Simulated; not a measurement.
A strain series on WSi2N4 (MoSi2N4-type monolayer) with HSE06; the unstrained cell is the r2SCAN minimum. The calculation is spin-unpolarised, and the structure need not be a phase that has been made.

Input of the unstrained run:
```yaml
crystal:
  lattice:
    - [2.8957892972, 0.0, 0.0]
    - [-1.4478946486, 2.5078270954, 0.0]
    - [0.0, 0.0, 37.7607894608]
  atoms:
    - { symbol: W, position: [0.0, 0.0, 0.3442724632] }
    - { symbol: "N", position: [0.3333333333, 0.6666666667, 0.3774072082] }
    - { symbol: "N", position: [0.3333333333, 0.6666666667, 0.3111377182] }
    - { symbol: Si, position: [0.3333333333, 0.6666666667, 0.4233598901] }
    - { symbol: Si, position: [0.3333333333, 0.6666666667, 0.2651850363] }
    - { symbol: "N", position: [0.6666666667, 0.3333333333, 0.4364088837] }
    - { symbol: "N", position: [0.6666666667, 0.3333333333, 0.2521360427] }
  periodic: [true, true, false]
kpoints:
  mp_grid: { grid: [6, 6, 1] }
  band_path:
    path: [[0.0, 0.0, 0.0], [0.5, 0.0, 0.0], [0.3333333333, 0.3333333333, 0.0]]
    npoints: 1
hamiltonian:
  xc: hse06
scf:
  occupations: { method: fixed }
  n_extra_bands: 5
output:
  forces: true
  stress: true
  eigenvalues: true
```

Its main results, and the levels near the gap at the points of the path (eV from the Fermi energy, bands numbered from 0, names kept under strain):
```
Crystal: 7 atoms, lattice volume = 274.224 Å³
Basis set: ecut = 420 eV, 5347 PW (Γ)
Symmetry: 12 space group operations
Space group: P-6m2 (ITA 187)
k-points: 7 of 36 (time reversal used)
Free energy (F): -13200.785421 eV
Fermi energy:    -5.528938 eV
--- Forces (eV/Å), atoms counted from 1 ---
  atom   1  W       0.00000      0.00000      0.00000
  atom   2  N       0.00000      0.00000    -0.29293
  atom   3  N       0.00000      0.00000      0.29293
  atom   4  Si      0.00000      0.00000    -0.02185
  atom   5  Si      0.00000      0.00000      0.02185
  atom   6  N       0.00000      0.00000    -0.02903
  atom   7  N       0.00000      0.00000      0.02903
--- 2D stress c σ (N/m, compression-positive) ---
       -2.400776       0.000000       0.000000
        0.000000      -2.400776       0.000000
        0.000000       0.000000       0.000000
  P = ½ c Tr σ = -2.4008 N/m
```
```tsv
point	band_18	band_19	band_20	band_21	band_22	band_23
Γ	-3.163	-3.134	0.000	3.750	3.750	4.618
M	-2.721	-2.718	-1.449	3.165	3.718	5.042
K	-3.403	-3.044	-0.300	2.699	5.766	6.229
```

Another run changes these blocks:
```yaml
crystal:
  lattice:
    - [2.8089156183, 0.0, 0.0]
    - [-1.4044578092, 2.5078270954, 0.0]
    - [0.0, 0.0, 37.7607894608]
  atoms:
    - { symbol: W, position: [0.0043652744, 0.0087305488, 0.3442724632] }
    - { symbol: "N", position: [0.3363411628, 0.6726823256, 0.3777571742] }
    - { symbol: "N", position: [0.3363411628, 0.6726823256, 0.3107877522] }
    - { symbol: Si, position: [0.33233774, 0.66467548, 0.4236372944] }
    - { symbol: Si, position: [0.33233774, 0.66467548, 0.264907632] }
    - { symbol: "N", position: [0.6624717933, 0.3249435867, 0.437154717] }
    - { symbol: "N", position: [0.6624717933, 0.3249435867, 0.2513902094] }
  periodic: [true, true, false]
output:
  forces: true
  stress: true
  eigenvalues: true
  write_density: true
  write_potential: true
  elf: true
  volumetric_format: npy
```

```
Crystal: 7 atoms, lattice volume = 265.997 Å³
Basis set: ecut = 420 eV, 5219 PW (Γ)
Symmetry: 4 space group operations
Space group: Amm2 (ITA 38)
k-points: 13 of 36 (time reversal used)
Free energy (F): -13200.678365 eV
Fermi energy:    -5.763567 eV
--- Forces (eV/Å), atoms counted from 1 ---
  atom   1  W       0.00000    -0.01854      0.00000
  atom   2  N       0.00000      0.00932    -0.30239
  atom   3  N       0.00000      0.00932      0.30239
  atom   4  Si      0.00000      0.00183    -0.02655
  atom   5  Si      0.00000      0.00183      0.02655
  atom   6  N       0.00000    -0.00186    -0.02674
  atom   7  N       0.00000    -0.00186      0.02674
--- 2D stress c σ (N/m, compression-positive) ---
       17.238138       0.000000       0.000000
        0.000000       2.778048       0.000000
        0.000000       0.000000       0.000000
  P = ½ c Tr σ = 10.0081 N/m
```
```tsv
point	band_18	band_19	band_20	band_21	band_22	band_23
Γ	-2.978	-2.786	0.000	3.716	4.171	4.873
M	-2.624	-2.529	-1.275	3.275	3.822	5.321
K	-3.324	-2.957	-0.117	3.189	5.953	6.262
```

**Question.** Which strain is this, and what did it do?

**Answer.** Uniaxial -3.0 % along x, other directions held, atoms relaxed again. HSE06: the gap goes from 2.699 to 3.189 eV (+0.490 eV).

Uniaxial -2.0 % along x, other directions held. The input changes in these blocks:
```yaml
crystal:
  lattice:
    - [2.8378735113, 0.0, 0.0]
    - [-1.4189367556, 2.5078270954, 0.0]
    - [0.0, 0.0, 37.7607894608]
  atoms:
    - { symbol: W, position: [0.0028995318, 0.0057990636, 0.3442724632] }
    - { symbol: "N", position: [0.3353438261, 0.6706876523, 0.3776386892] }
    - { symbol: "N", position: [0.3353438261, 0.6706876523, 0.3109062372] }
    - { symbol: Si, position: [0.3326488123, 0.6652976245, 0.4235441873] }
    - { symbol: Si, position: [0.3326488123, 0.6652976245, 0.2650007391] }
    - { symbol: "N", position: [0.663890929, 0.3277818581, 0.4369004497] }
    - { symbol: "N", position: [0.663890929, 0.3277818581, 0.2516444767] }
  periodic: [true, true, false]
```

```
Crystal: 7 atoms, lattice volume = 268.740 Å³
Basis set: ecut = 420 eV, 5283 PW (Γ)
Symmetry: 4 space group operations
Space group: Amm2 (ITA 38)
k-points: 13 of 36 (time reversal used)
Free energy (F): -13200.744220 eV
Fermi energy:    -5.674905 eV
--- Forces (eV/Å), atoms counted from 1 ---
  atom   1  W       0.00000    -0.01125      0.00000
  atom   2  N       0.00000      0.00578    -0.29897
  atom   3  N       0.00000      0.00578      0.29897
  atom   4  Si      0.00000      0.00077    -0.02637
  atom   5  Si      0.00000      0.00077      0.02637
  atom   6  N       0.00000    -0.00091    -0.02639
  atom   7  N       0.00000    -0.00091      0.02639
--- 2D stress c σ (N/m, compression-positive) ---
       10.321246       0.000000       0.000000
        0.000000       1.008463       0.000000
        0.000000       0.000000       0.000000
  P = ½ c Tr σ = 5.6649 N/m
```
```tsv
point	band_18	band_19	band_20	band_21	band_22	band_23
Γ	-3.044	-2.926	0.000	3.724	4.020	4.781
M	-2.666	-2.600	-1.342	3.232	3.781	5.228
K	-3.362	-2.996	-0.185	3.016	5.898	6.234
```

HSE06: the gap goes from 2.699 to 3.016 eV (+0.317 eV).

Uniaxial -1.0 % along x, other directions held. The input changes in these blocks:
```yaml
crystal:
  lattice:
    - [2.8668314043, 0.0, 0.0]
    - [-1.4334157021, 2.5078270954, 0.0]
    - [0.0, 0.0, 37.7607894608]
  atoms:
    - { symbol: W, position: [0.001450428, 0.0029008561, 0.3442724632] }
    - { symbol: "N", position: [0.3343450721, 0.6686901442, 0.3775221091] }
    - { symbol: "N", position: [0.3343450721, 0.6686901442, 0.3110228173] }
    - { symbol: Si, position: [0.332976379, 0.665952758, 0.4234522837] }
    - { symbol: Si, position: [0.332976379, 0.665952758, 0.2650926427] }
    - { symbol: "N", position: [0.6652866682, 0.3305733365, 0.436651086] }
    - { symbol: "N", position: [0.6652866682, 0.3305733365, 0.2518938404] }
  periodic: [true, true, false]
kpoints:
  mp_grid: { grid: [6, 6, 1] }
  band_path:
    path:
      - [0.0, 0.0, 0.0]
      - [0.5, 0.0, 0.0]
      - [0.3333333333, 0.3333333333, 0.0]
      - [0.330729, 0.333333, 0.0]
    npoints: 1
```

```
Crystal: 7 atoms, lattice volume = 271.482 Å³
Basis set: ecut = 420 eV, 5311 PW (Γ)
Symmetry: 4 space group operations
Space group: Amm2 (ITA 38)
k-points: 13 of 36 (time reversal used)
Free energy (F): -13200.779140 eV
Fermi energy:    -5.596282 eV
--- Forces (eV/Å), atoms counted from 1 ---
  atom   1  W       0.00000    -0.00547      0.00000
  atom   2  N       0.00000      0.00273    -0.29551
  atom   3  N       0.00000      0.00273      0.29551
  atom   4  Si      0.00000      0.00029    -0.02599
  atom   5  Si      0.00000      0.00029      0.02599
  atom   6  N       0.00000    -0.00028    -0.02632
  atom   7  N       0.00000    -0.00028      0.02632
--- 2D stress c σ (N/m, compression-positive) ---
        3.781621       0.000000       0.000000
        0.000000      -0.717594       0.000000
        0.000000       0.000000       0.000000
  P = ½ c Tr σ = 1.5320 N/m
```
```tsv
point	band_18	band_19	band_20	band_21	band_22	band_23
Γ	-3.104	-3.051	0.000	3.736	3.880	4.696
M	-2.697	-2.664	-1.400	3.195	3.746	5.138
K	-3.388	-3.025	-0.245	2.853	5.834	6.225
(0.331,1/3,0)	-3.388	-3.026	-0.246	2.852	5.832	6.228
```

HSE06: the gap goes from 2.699 to 2.852 eV (+0.153 eV); the edges go from Γ → K to Γ → (0.331, 1/3, 0).

Uniaxial +1.0 % along x, other directions held. The input changes in these blocks:
```yaml
crystal:
  lattice:
    - [2.9247471902, 0.0, 0.0]
    - [-1.4623735951, 2.5078270954, 0.0]
    - [0.0, 0.0, 37.7607894608]
  atoms:
    - { symbol: W, position: [-0.0014499733, -0.0028999466, 0.3442724632] }
    - { symbol: "N", position: [0.3323212821, 0.6646425643, 0.3772957705] }
    - { symbol: "N", position: [0.3323212821, 0.6646425643, 0.3112491559] }
    - { symbol: Si, position: [0.3337154341, 0.6674308682, 0.4232728713] }
    - { symbol: Si, position: [0.3337154341, 0.6674308682, 0.2652720551] }
    - { symbol: "N", position: [0.6680216038, 0.3360432075, 0.4361680947] }
    - { symbol: "N", position: [0.6680216038, 0.3360432075, 0.2523768317] }
  periodic: [true, true, false]
kpoints:
  mp_grid: { grid: [6, 6, 1] }
  band_path:
    path:
      - [0.0, 0.0, 0.0]
      - [0.5, 0.0, 0.0]
      - [0.3333333333, 0.3333333333, 0.0]
      - [0.335938, 0.332031, 0.0]
    npoints: 1
```

```
Crystal: 7 atoms, lattice volume = 276.966 Å³
Basis set: ecut = 420 eV, 5383 PW (Γ)
Symmetry: 4 space group operations
Space group: Amm2 (ITA 38)
k-points: 13 of 36 (time reversal used)
Free energy (F): -13200.764336 eV
Fermi energy:    -5.467569 eV
--- Forces (eV/Å), atoms counted from 1 ---
  atom   1  W       0.00000      0.00695      0.00000
  atom   2  N       0.00000    -0.00358    -0.28933
  atom   3  N       0.00000    -0.00358      0.28933
  atom   4  Si      0.00000    -0.00023    -0.02565
  atom   5  Si      0.00000    -0.00023      0.02565
  atom   6  N       0.00000      0.00034    -0.02681
  atom   7  N       0.00000      0.00034      0.02681
--- 2D stress c σ (N/m, compression-positive) ---
       -8.225033       0.000000       0.000000
        0.000000      -4.025523       0.000000
        0.000000       0.000000       0.000000
  P = ½ c Tr σ = -6.1253 N/m
```
```tsv
point	band_18	band_19	band_20	band_21	band_22	band_23
Γ	-3.209	-3.132	0.000	3.629	3.765	4.490
M	-2.773	-2.732	-1.490	3.139	3.695	4.817
K	-3.410	-3.056	-0.347	2.555	5.697	6.241
(0.336,0.332,0)	-3.410	-3.056	-0.347	2.555	5.695	6.243
```

HSE06: the gap goes from 2.699 to 2.555 eV (-0.144 eV).

No spin-orbit coupling is included; it can move band edges with weight on the heavy atoms by tenths of an eV.

The meshes of the hybrids are coarse, so their gaps aren't converged to the digits shown.

Timing: 5 timed runs behind this (HSE06 single point; inputs of 7 atoms) took 24 to 57 s of wall time each (median 27 s), on one NVIDIA H100 GPU, with 2 threads of AMD EPYC 7R13 (Zen 3). The hosts were shared, and the program was a development build.
